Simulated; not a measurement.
## C(111) with CHCl2 on 25 % of the top atoms and H on the rest: bands and core levels

What would XPS and angle-resolved spectra of C(111) with CHCl2 on 25 % of the top atoms and H on the rest look like?

Calculated with an electronic-structure code; DFT, PBE, plane-wave PAW, scalar-relativistic; PAW set soft_1.

### Step 1. Set-up

The cell holds 35 atoms: 2 Cl, 8 H and 25 C. Cell: a = 5.044 Å, b = 5.044 Å, c = 21.808 Å, α = 90.0°, β = 90.0°, γ = 60.0°. It derives from C. How the cell was made: terminated face; group: CHCl2; share of top atoms: 0.25; rest: H; oxygen in back bonds: 0; lower face: H. Regions: ad, 7 atoms (1 C, 2 Cl and 4 H); L1, 4 atoms (4 C); L2, 4 atoms (4 C); L3, 4 atoms (4 C); mid, 4 atoms (4 C); rest, 12 atoms (8 C and 4 H). Vacuum lies along c.

### Step 2. Relaxation

Levels and vacuum steps follow bond lengths, so the atoms are relaxed first. 12 atoms are held to stand for the bulk. A dipole correction cancels the field between unlike faces.

File input.yaml:

```yaml
crystal:
  lattice:
    - [5.044499777, 0.0, 0.0]
    - [2.5222498885, 4.3686649563, 0.0]
    - [0.0, 0.0, 21.8081889229]
  atoms:
    - { symbol: Cl, position: [7.5904e-05, 0.332708612, 0.679019655] }
    - { symbol: Cl, position: [0.667216425, 7.4022e-05, 0.679019655] }
    - { symbol: H, position: [0.205607609, 0.79434781, 0.668605219] }
    - { symbol: C, position: [0.0, 0.0, 0.651758336] }
    - { symbol: H, position: [0.5, 0.0, 0.631123885] }
    - { symbol: H, position: [0.0, 0.5, 0.631123885] }
    - { symbol: H, position: [0.5, 0.5, 0.631123885] }
    - { symbol: C, position: [0.0, 0.0, 0.584352464] }
    - { symbol: C, position: [0.5, 0.0, 0.584352464] }
    - { symbol: C, position: [0.0, 0.5, 0.584352464] }
    - { symbol: C, position: [0.5, 0.5, 0.584352464] }
    - { symbol: C, position: [0.833333333, 0.333333333, 0.560744263] }
    - { symbol: C, position: [0.333333333, 0.333333333, 0.560744263] }
    - { symbol: C, position: [0.833333333, 0.833333333, 0.560744263] }
    - { symbol: C, position: [0.333333333, 0.833333333, 0.560744263] }
    - { symbol: C, position: [0.833333333, 0.333333333, 0.48991966] }
    - { symbol: C, position: [0.333333333, 0.333333333, 0.48991966] }
    - { symbol: C, position: [0.833333333, 0.833333333, 0.48991966] }
    - { symbol: C, position: [0.333333333, 0.833333333, 0.48991966] }
    - { symbol: C, position: [0.166666667, 0.166666667, 0.46631146] }
    - { symbol: C, position: [0.666666667, 0.166666667, 0.46631146] }
    - { symbol: C, position: [0.166666667, 0.666666667, 0.46631146] }
    - { symbol: C, position: [0.666666667, 0.666666667, 0.46631146] }
    - { symbol: C, position: [0.166666667, 0.166666667, 0.395486857] }
    - { symbol: C, position: [0.666666667, 0.166666667, 0.395486857] }
    - { symbol: C, position: [0.166666667, 0.666666667, 0.395486857] }
    - { symbol: C, position: [0.666666667, 0.666666667, 0.395486857] }
    - { symbol: C, position: [0.0, 0.0, 0.371878657] }
    - { symbol: C, position: [0.5, 0.0, 0.371878657] }
    - { symbol: C, position: [0.0, 0.5, 0.371878657] }
    - { symbol: C, position: [0.5, 0.5, 0.371878657] }
    - { symbol: H, position: [0.0, 0.0, 0.320980345] }
    - { symbol: H, position: [0.5, 0.0, 0.320980345] }
    - { symbol: H, position: [0.0, 0.5, 0.320980345] }
    - { symbol: H, position: [0.5, 0.5, 0.320980345] }
kpoints:
  mp_grid: { grid: [6, 6, 1] }
scf:
  occupations: { method: fermi_dirac, width: 0.02 }
  n_extra_bands: 25
hamiltonian:
  xc: pbe
  pseudopotentials: { kind: paw, paw: { folder: soft_1 } }
output:
  forces: true
  write_potential: true
  volumetric_format: []
efield:
  axis: 3
  dipole_correction: true
relax:
  f_tol: 0.03
  max_steps: 70
  constraints: [{ sites: [23, 24, 25, 26, 27, 28, 29, 30, 31, 32, 33, 34] }]
```

The run is started by

```
dft run input.yaml --threads 8 --pin off --max-ram 22528MiB --backend cpu --events-out ev --progress --plain --runs-dir out
```

Numbers of over 12 decimals in the logs are rounded to 6 here.

What it wrote:

```text
scf.n_extra_bands = 25 over 61 filled bands (N_el = 122.0): the run solves 86 bands
Engine: dft, x86_64-unknown-linux-gnu
Pseudopotentials: kind: paw
Pseudopotential: Cl, paw, valence charge 7, recommended cutoff 420 eV (normal), soft_1/Cl.paw
Pseudopotential: H, paw, valence charge 1, recommended cutoff 420 eV (normal), soft_1/H.paw
Pseudopotential: C, paw, valence charge 4, recommended cutoff 420 eV (normal), soft_1/C.paw
Functional definition: PBE
  parameter kappa = 0.804
  parameter beta = 0.066725
  exchange = pbe_x(kappa = kappa, mu = beta*pi^2/3)
  correlation = pbe_c(beta = beta)
Crystal: 35 atoms, lattice volume = 480.603 Å³
Basis set: ecut = 420 eV, 9499 PW (Γ), exchange–correlation on 72×72×300 points (8 copies of the dense FFT grid, shifted against one another)
Bands: 86, of which v1, the nominal top of the filled ones, is band 61 counted from 1 (60 counted from 0)
Symmetry: 1 space group operations
Space group: P1 (ITA 1), of the structure as read, at distance tolerance 7.8e-5 Å
k-points: 20 of 36 (time reversal used)
Non-local potential: Cl, projectors of the file, l = 0: 2, l = 1: 2, l = 2: 1
Non-local potential: H, projectors of the file, l = 0: 2, l = 1: 1
Non-local potential: C, projectors of the file, l = 0: 2, l = 1: 2, l = 2: 1
PAW form: soft (Blöchl's): semilocal exchange-correlation on the pseudo side does not see the compensation charge
PAW one-centre angular grid: Cl, 110 points (default); XC on 64 Gauss nodes
PAW one-centre angular grid: H, 110 points (default); XC on 64 Gauss nodes
PAW one-centre angular grid: C, 110 points (default); XC on 64 Gauss nodes
Initial density: superposition of atomic densities (neutral atoms: chi_scale 0, normalization atom)
Initial wavefunctions: pseudopotential atomic-orbital guess
Functional: x = pbe(κ = 0.804, μ = 0.219515), c = pbe(β = 0.066725)
SCF iter   1: F=—  HF=-8562.870764 eV  |F-HF|=—  |Δ(HF+E_count)|=         —  Δρ=9.26e-2  dr2=4.09e1  ethr=3.10e-3  p=-0.000 e·Å  D=-1.47e-8 V/Å  ΔV_dip=0.00 eV  dr2_dipole=1.15e-1  V_vac-E_F(+/−)=6.38/6.38 eV  ⟨swp⟩=9.3  Hψ=10894  notcnv=0  defer=191
efield: sawtooth ramp at fractional position 0.9500 (placed from the atoms, in the widest stretch of the axis that holds none; the zero of the levels goes with the place), width 0.1000; the density the first Hamiltonian is built on has a dipole p = -0.000 e·Å; the dipole correction subtracts the counter field D = -1.47e-8 V/Å, which shifts the + side's vacuum level by +0.00 eV against the − side's; the planar-averaged density in the ramp window peaks in size at 2.0e-6 e/Å³
preconditioner: auto → Resta (q_TF=auto, 2.171 Å⁻¹)  ε∞=2.3  [insulator: Δε(μ)=3.280 eV  Ē_g=16.125 eV  σ=0.020 eV  W_gap=1.00  n_scr=80 (ndim 8)  ℏωp=18.7 eV  f_vac=0.519  D(μ)=0.00/eV (n_scr^D=0)  ε∞_Penn≈2.3  vacuum switching on, ρ_ref=1.9e-2 e/Å³]
SCF iter   2: F=—  HF=-8551.239862 eV  |F-HF|=—  |Δ(HF+E_count)|=    1.16e1  Δρ=4.36e-2  dr2=6.55e0  ethr=3.10e-3  p=0.110 e·Å  D=4.13e-2 V/Å  ΔV_dip=-0.90 eV  dr2_dipole=4.98e-2  V_vac-E_F(+/−)=4.04/4.94 eV  ⟨swp⟩=8.4  Hψ=4305  notcnv=0  defer=410
SCF iter   3: F=—  HF=-8549.330873 eV  |F-HF|=—  |Δ(HF+E_count)|=    1.91e0  Δρ=9.89e-3  dr2=4.89e-1  ethr=3.10e-3  p=-0.185 e·Å  D=-6.97e-2 V/Å  ΔV_dip=1.52 eV  dr2_dipole=4.06e-2  V_vac-E_F(+/−)=4.28/2.76 eV  ⟨swp⟩=7.3  Hψ=3819  notcnv=0  defer=401
SCF iter   4: F=—  HF=-8549.275112 eV  |F-HF|=—  |Δ(HF+E_count)|=   5.58e-2  Δρ=2.76e-3  dr2=3.49e-2  ethr=4.01e-4  p=-0.083 e·Å  D=-3.12e-2 V/Å  ΔV_dip=0.68 eV  dr2_dipole=9.33e-3  V_vac-E_F(+/−)=3.85/3.17 eV  ⟨swp⟩=7.8  Hψ=3322  notcnv=0  defer=410
SCF iter   5: F=—  HF=-8549.280272 eV  |F-HF|=—  |Δ(HF+E_count)|=   5.16e-3  Δρ=1.05e-3  dr2=5.43e-3  ethr=2.86e-5  p=-0.138 e·Å  D=-5.19e-2 V/Å  ΔV_dip=1.13 eV  dr2_dipole=7.78e-4  V_vac-E_F(+/−)=3.99/2.86 eV  ⟨swp⟩=6.6  Hψ=3281  notcnv=0  defer=413
SCF iter   6: F=—  HF=-8549.281506 eV  |F-HF|=—  |Δ(HF+E_count)|=   1.23e-3  Δρ=3.33e-4  dr2=4.14e-4  ethr=4.45e-6  p=-0.126 e·Å  D=-4.75e-2 V/Å  ΔV_dip=1.04 eV  dr2_dipole=4.52e-5  V_vac-E_F(+/−)=4.01/2.97 eV  ⟨swp⟩=4.8  Hψ=3114  notcnv=0  defer=406
SCF iter   7: F=—  HF=-8549.281862 eV  |F-HF|=—  |Δ(HF+E_count)|=   3.55e-4  Δρ=1.10e-4  dr2=5.24e-5  ethr=3.39e-7  p=-0.130 e·Å  D=-4.89e-2 V/Å  ΔV_dip=1.07 eV  dr2_dipole=5.92e-6  V_vac-E_F(+/−)=4.01/2.94 eV  ⟨swp⟩=2.7  Hψ=2836  notcnv=0  defer=400
SCF iter   8: F=-8549.281895 eV  HF=-8549.281892 eV  |F-HF|=2.40e-6  |Δ(HF+E_count)|=   3.08e-5  Δρ=3.18e-5  dr2=2.91e-6  ethr=1.84e-8  p=-0.129 e·Å  D=-4.85e-2 V/Å  ΔV_dip=1.06 eV  dr2_dipole=1.71e-8  V_vac-E_F(+/−)=4.01/2.95 eV  ⟨swp⟩=14.0  Hψ=18100  notcnv=0
SCF 1 converged in 8 iterations: F = -8549.281895 eV  dr2 = 2.91e-6
  greatest PAW one-centre occupation: 0.918 electrons in one spin orbital (limit 2), on the Cl atom at site 1 (counted from 0), in its partial waves of l = 0
relax step   1: F+E_penalty+E_count = -8549.28189470 eV  Δ(F+E_penalty+E_count) = +0.000e0 eV  max|allowed force component| = 1.229e1 eV/Å  Δτ_max = 0.0000 Å  (8 SCF iters, dr2 threshold 2.25e-5 eV, accepted)
Initial density: handed on by an earlier stage of this run
Initial wavefunctions: those handed on with the density
iter 1 solved again at ethr=2.09e-4 eV; its pass at ethr=3.10e-3 eV (dr2=2.56e-1 eV) is discarded
SCF iter   1: F=—  HF=-8554.222393 eV  |F-HF|=—  |Δ(HF+E_count)|=         —  Δρ=9.54e-3  dr2=2.57e-1  ethr=2.09e-4  p=-0.129 e·Å  D=-4.85e-2 V/Å  ΔV_dip=1.06 eV  dr2_dipole=7.07e-3  V_vac-E_F(+/−)=3.89/2.83 eV  ⟨swp⟩=2.0  Hψ=12520  notcnv=0  defer=370
efield: sawtooth ramp at fractional position 0.9500 (handed on by an earlier solve), width 0.1000; the density the first Hamiltonian is built on has a dipole p = -0.129 e·Å; the dipole correction subtracts the counter field D = -4.85e-2 V/Å, which shifts the + side's vacuum level by +1.06 eV against the − side's; the planar-averaged density in the ramp window peaks in size at 2.3e-6 e/Å³
preconditioner: auto → Resta (q_TF=auto, 2.171 Å⁻¹)  ε∞=2.6  [insulator: Δε(μ)=1.880 eV  Ē_g=14.921 eV  σ=0.020 eV  W_gap=1.00  n_scr=80 (ndim 8)  ℏωp=18.7 eV  f_vac=0.528  D(μ)=0.00/eV (n_scr^D=0)  ε∞_Penn≈2.6  vacuum switching on, ρ_ref=1.6e-2 e/Å³]
SCF iter   2: F=—  HF=-8554.180249 eV  |F-HF|=—  |Δ(HF+E_count)|=   4.21e-2  Δρ=4.43e-3  dr2=4.38e-2  ethr=2.09e-4  p=-0.088 e·Å  D=-3.30e-2 V/Å  ΔV_dip=0.72 eV  dr2_dipole=6.11e-4  V_vac-E_F(+/−)=3.70/2.98 eV  ⟨swp⟩=2.4  Hψ=2169  notcnv=0  defer=370
[...]
SCF iter   4: F=—  HF=-8557.319539 eV  |F-HF|=—  |Δ(HF+E_count)|=   2.66e-8  Δρ=5.84e-6  dr2=1.13e-7  ethr=1.50e-9  p=-0.165 e·Å  D=-6.22e-2 V/Å  ΔV_dip=1.36 eV  dr2_dipole=3.15e-10  V_vac-E_F(+/−)=3.69/2.34 eV  ⟨swp⟩=2.0  Hψ=2355  notcnv=0  defer=398
SCF iter   5: F=-8557.319539 eV  HF=-8557.319539 eV  |F-HF|=9.51e-10  |Δ(HF+E_count)|=   9.07e-9  Δρ=1.37e-6  dr2=9.63e-9  ethr=8.20e-11  p=-0.165 e·Å  D=-6.22e-2 V/Å  ΔV_dip=1.36 eV  dr2_dipole=5.85e-11  V_vac-E_F(+/−)=3.69/2.34 eV  ⟨swp⟩=10.7  Hψ=12725  notcnv=0
SCF 10 converged in 5 iterations: F = -8557.319539 eV  dr2 = 9.63e-9
relax step  10: F+E_penalty+E_count = -8557.31953948 eV  Δ(F+E_penalty+E_count) = -9.627e-5 eV  max|allowed force component| = 1.369e-2 eV/Å  Δτ_max = 0.0028 Å  (5 SCF iters, accepted)
NSCF: frozen V_eff on 20 k-points
the band table was solved once a step of the walk had ended and its energy, with any forces and stress, was formed, with the checks that follow a solve (12912 applications of the Hamiltonian). They found nothing against the state; the energy, forces and stress were not computed again (output.eigenvalues in the input reference)
WARN: The output density's exchange-correlation potential varies sharply where the density is thin. Do not read a vacuum level from v_tot or v_xc, or from such a field of the output density. On a cell that repeats whose density bears no net charge and no dipole along the vacuum's axis use v_es (v_loc + v_h of the components); under efield.dipole_correction with no amplitude use v_es + v_field, which holds any externa [...]
SCF converged after 5 iterations
Free energy (F): -8557.319539 eV
Harris-Foulkes:  -8557.319539 eV  (|F-HF|=9.51e-10)
Internal energy: -8557.319539 eV  (E = F + TS)
E sigma→0 (E₀):  -8557.319539 eV
Fermi energy:    3.301853 eV
Dipole field:    D = -0.062160 V/Å  (p = -0.165097 e·Å, saw-weighted, corrected)
Work function:   Φ+ = 3.6932 eV   Φ− = 2.3376 eV
Levels:          The Fermi level and band energies are counted from a zero that moves with the ramp; work functions are not
--- Per-component energies (eV) ---
  E_band       = -773.005036
  E_kinetic    = 2658.477253
  E_local      = -84369.805945  (includes V_loc(G=0)·N_el)
  E_nonlocal   = 642.025422
  E_hartree    = 41147.387385
  E_xc         = -1477.861592
  E_vxc        = -1796.164192  (∫ρ·V_xc dr)
  E_paw        = -3822.161055  (= ΣΔE_a)
  E_vpaw       = -204.180556  (= ΣTr[D̂ρ^β])
  E_aug_tail   = -0.007908  (compensation charges beyond the density's cutoff)
  E_efield     = 0.005131  (sawtooth field / dipole correction)
  E_vefield    = 1.868889  (∫n·V_field dr)
  E_ewald      = 36664.621769
  E_smearing   = -0.000000  (= −TS)
  E_closure    = 0.000000  (closes the sum)
  Σ components = -8557.319539   (vs F -8557.319539, Δ=0.00e0)
--- Forces (eV/Å), atoms counted from 1 ---
  atom   1  Cl    -0.00018269     0.00158662    -0.00314084
  atom   2  Cl    -0.00063716    -0.00145650     0.00243132
  atom   3  H     -0.00049158     0.00202318    -0.00103349
  atom   4  C      0.00191396    -0.00050788     0.00370134
  atom   5  H     -0.00116754     0.00184496    -0.00091531
  atom   6  H     -0.00000300     0.00188091     0.00085953
  atom   7  H      0.00009163     0.00303366    -0.00446152
  atom   8  C     -0.00071532     0.00494589    -0.00057842
  atom   9  C      0.00042738     0.00601540     0.00423873
  atom  10  C      0.00248941    -0.00463707    -0.00071063
  atom  11  C      0.00101009    -0.00292170     0.00052195
  atom  12  C     -0.00680288     0.00197741    -0.00044944
  atom  13  C      0.00416038     0.00322353     0.00339563
  atom  14  C     -0.00035235    -0.00390100    -0.00800059
  atom  15  C      0.00053412    -0.01368810     0.00197563
  atom  16  C     -0.00004626     0.00065374     0.00341564
  atom  17  C      0.00027483     0.00083815     0.00210541
  atom  18  C     -0.00085581    -0.00148790    -0.00186361
  atom  19  C      0.00004880    -0.00098340    -0.00005482
  atom  20  C     -0.00219840    -0.00041210    -0.00112933
  atom  21  C      0.00215778    -0.00329017     0.00175872
  atom  22  C     -0.00261261     0.00337487    -0.00075103
  atom  23  C      0.00298334     0.00021105    -0.00063060
  atom  24  C     -0.06389737    -0.06911405    -0.93419828
  atom  25  C      0.07642000    -0.01665714    -0.99246367
  atom  26  C     -0.00655296     0.09084131    -0.98805985
  atom  27  C     -0.00613103    -0.00291366    -0.64774292
  atom  28  C     -0.00026005    -0.00026241     0.69847034
  atom  29  C     -0.00017656     0.00064951     0.81239305
  atom  30  C      0.00129536     0.00035331     0.81851586
  atom  31  C     -0.00070760    -0.00133116     0.80009295
  atom  32  H      0.00039667     0.00116111     0.10254305
  atom  33  H      0.00090901    -0.00568756     0.10967986
  atom  34  H     -0.00540570    -0.00025691     0.11082422
  atom  35  H      0.00416503     0.00486592     0.10928257
  max |Σ_I F_I| component: 8.09e-5 eV/Å
--- Band table (eV; the first three rows and the last of 20) ---
  k-point 0: bands = [... 57 lower, 0.8629, 1.0253, 1.9138, 1.9172, 4.8239, 4.9754, 5.5513, 6.2660, ... 21 higher]
  k-point 1: bands = [... 57 lower, 0.5541, 0.9018, 1.2112, 1.6581, 4.9600, 5.0471, 5.4941, 6.4612, ... 21 higher]
  k-point 2: bands = [... 57 lower, -0.1871, 0.0522, 0.6985, 1.0047, 5.0777, 5.4087, 5.4900, 6.8878, ... 21 higher]
  k-point 19: bands = [... 57 lower, -0.0167, 0.2080, 0.2606, 0.5180, 4.6745, 5.4123, 6.2279, 6.2452, ... 21 higher]
--- Relaxed structure (10 steps of the walk, 10 accepted, 0 SCFs on fresh bases) ---
  F+E_penalty+E_count = -8557.31953948 eV   max|allowed force component| = 1.369e-2 eV/Å
  atoms:
    - { symbol: Cl, position: [0.074955, 0.231721, 0.711740] }
    - { symbol: Cl, position: [0.768039, -0.081067, 0.711496] }
    - { symbol: H, position: [0.246285, 0.752370, 0.671760] }
    - { symbol: C, position: [0.033956, -0.035822, 0.663418] }
    - { symbol: H, position: [0.491234, 0.00936853, 0.632059] }
    - { symbol: H, position: [0.00305342, 0.502653, 0.632061] }
    - { symbol: H, position: [0.512453, 0.480408, 0.633162] }
    - { symbol: C, position: [-0.000911437, 0.00103492, 0.588127] }
    - { symbol: C, position: [0.497032, 0.00196017, 0.582261] }
    - { symbol: C, position: [0.000135372, 0.502075, 0.582271] }
    - { symbol: C, position: [0.502180, 0.496547, 0.582853] }
    - { symbol: C, position: [0.834903, 0.332197, 0.561801] }
    - { symbol: C, position: [0.332815, 0.333714, 0.559568] }
    - { symbol: C, position: [0.832094, 0.835355, 0.561587] }
    - { symbol: C, position: [0.332681, 0.832471, 0.561883] }
    - { symbol: C, position: [0.834914, 0.330616, 0.490239] }
    - { symbol: C, position: [0.333303, 0.333758, 0.489303] }
    - { symbol: C, position: [0.834119, 0.835444, 0.490169] }
    - { symbol: C, position: [0.330987, 0.833546, 0.490288] }
    - { symbol: C, position: [0.166759, 0.166183, 0.466283] }
    - { symbol: C, position: [0.666898, 0.166848, 0.466127] }
    - { symbol: C, position: [0.166254, 0.667083, 0.466143] }
    - { symbol: C, position: [0.666764, 0.666530, 0.467080] }
    - { symbol: C, position: [0.166667, 0.166667, 0.395486857] }
    - { symbol: C, position: [0.666667, 0.166667, 0.395486857] }
    - { symbol: C, position: [0.166666667, 0.666667, 0.395486857] }
    - { symbol: C, position: [0.666667, 0.666667, 0.395486857] }
    - { symbol: C, position: [0.0, 0.0, 0.371879] }
    - { symbol: C, position: [0.5, 0.0, 0.371879] }
    - { symbol: C, position: [-5.551115123125783e-17, 0.500000, 0.371879] }
    - { symbol: C, position: [0.500000, 0.500000, 0.371879] }
    - { symbol: H, position: [0.0, 0.0, 0.320980345] }
    - { symbol: H, position: [0.5, 0.0, 0.320980345] }
    - { symbol: H, position: [-5.551115123125783e-17, 0.500000, 0.320980345] }
    - { symbol: H, position: [0.500000, 0.500000, 0.320980345] }
```

The job ended after 76 s (8 threads of AMD EPYC 7B13 (Zen 3), shared host; peak memory 2.1 GiB).

Relaxation path:

```tsv
step	energy less that of the first step (eV)	largest force component (eV/Å)
1	0.0000	12.2874
2	-4.8966	6.2548
3	-6.9685	2.5963
4	-7.7414	0.8556
5	-7.9807	0.6724
6	-8.0177	0.2761
7	-8.0185	0.2455
8	-8.0369	0.0787
9	-8.0375	0.0314
10	-8.0376	0.0137
```

The atoms that moved most (Å):

```tsv
atom	dx	dy	dz	length
Cl2	0.304	-0.354	0.708	0.848
Cl1	0.123	-0.441	0.714	0.848
C4	0.081	-0.156	0.254	0.309
H3	0.099	-0.183	0.069	0.220
H7	0.013	-0.086	0.044	0.097
C8	-0.002	0.005	0.082	0.082
H5	-0.021	0.041	0.020	0.050
C9	-0.010	0.009	-0.046	0.047
```

The relaxed structure:

```cif
data_structure
_symmetry_space_group_name_H-M 'P 1'
_symmetry_Int_Tables_number 1
_cell_length_a 5.0445
_cell_length_b 5.0445
_cell_length_c 21.8082
_cell_angle_alpha 90.000
_cell_angle_beta 90.000
_cell_angle_gamma 60.000
_cell_volume 480.60
loop_
_atom_site_label
_atom_site_type_symbol
_atom_site_fract_x
_atom_site_fract_y
_atom_site_fract_z
_atom_site_occupancy
Cl1 Cl 0.07496 0.23172 0.71174 1
Cl2 Cl 0.76804 0.91893 0.71150 1
H3 H 0.24628 0.75237 0.67176 1
C4 C 0.03396 0.96418 0.66342 1
H5 H 0.49123 0.00937 0.63206 1
H6 H 0.00305 0.50265 0.63206 1
H7 H 0.51245 0.48041 0.63316 1
C8 C 0.99909 0.00103 0.58813 1
C9 C 0.49703 0.00196 0.58226 1
C10 C 0.00014 0.50208 0.58227 1
C11 C 0.50218 0.49655 0.58285 1
C12 C 0.83490 0.33220 0.56180 1
C13 C 0.33281 0.33371 0.55957 1
C14 C 0.83209 0.83536 0.56159 1
C15 C 0.33268 0.83247 0.56188 1
C16 C 0.83491 0.33062 0.49024 1
C17 C 0.33330 0.33376 0.48930 1
C18 C 0.83412 0.83544 0.49017 1
C19 C 0.33099 0.83355 0.49029 1
C20 C 0.16676 0.16618 0.46628 1
C21 C 0.66690 0.16685 0.46613 1
C22 C 0.16625 0.66708 0.46614 1
C23 C 0.66676 0.66653 0.46708 1
C24 C 0.16667 0.16667 0.39549 1
C25 C 0.66667 0.16667 0.39549 1
C26 C 0.16667 0.66667 0.39549 1
C27 C 0.66667 0.66667 0.39549 1
C28 C 0.00000 0.00000 0.37188 1
C29 C 0.50000 0.00000 0.37188 1
C30 C 0.00000 0.50000 0.37188 1
C31 C 0.50000 0.50000 0.37188 1
H32 H 0.00000 0.00000 0.32098 1
H33 H 0.50000 0.00000 0.32098 1
H34 H 0.00000 0.50000 0.32098 1
H35 H 0.50000 0.50000 0.32098 1
```

Numbers from this step:

```yaml
free_energy: -8557.3195 eV
fermi_energy: 3.302 eV
symmetry_operations: 1
gap_on_the_k_mesh: 2.757 eV
ionisation_potential_upper_face: 5.078 eV
upper_vacuum_level_less_the_lowest_empty_level_kohn_sham_affinity: 2.321 eV
ionisation_potential_lower_face: 3.722 eV
```

The relaxation ends 230 meV an atom lower, with a largest force component of 0.014 eV/Å on the free atoms.

(Part 1 of 3 ends here.)

[Logs are printed without paths, hosts, clocks, repeated set-up lines and the standing remarks that a program may print on its own settings, such as how far it seeks lower states.]

[Hosts, paths, dates, database ids (printed as entryN), source tags and the programs' standing remarks are cut or masked in the printed files.]

[Maps of the electrostatic potential energy from the program leave out the sawtooth potential of an applied field or a dipole correction, so their vacuum need not be flat; work functions include it.]
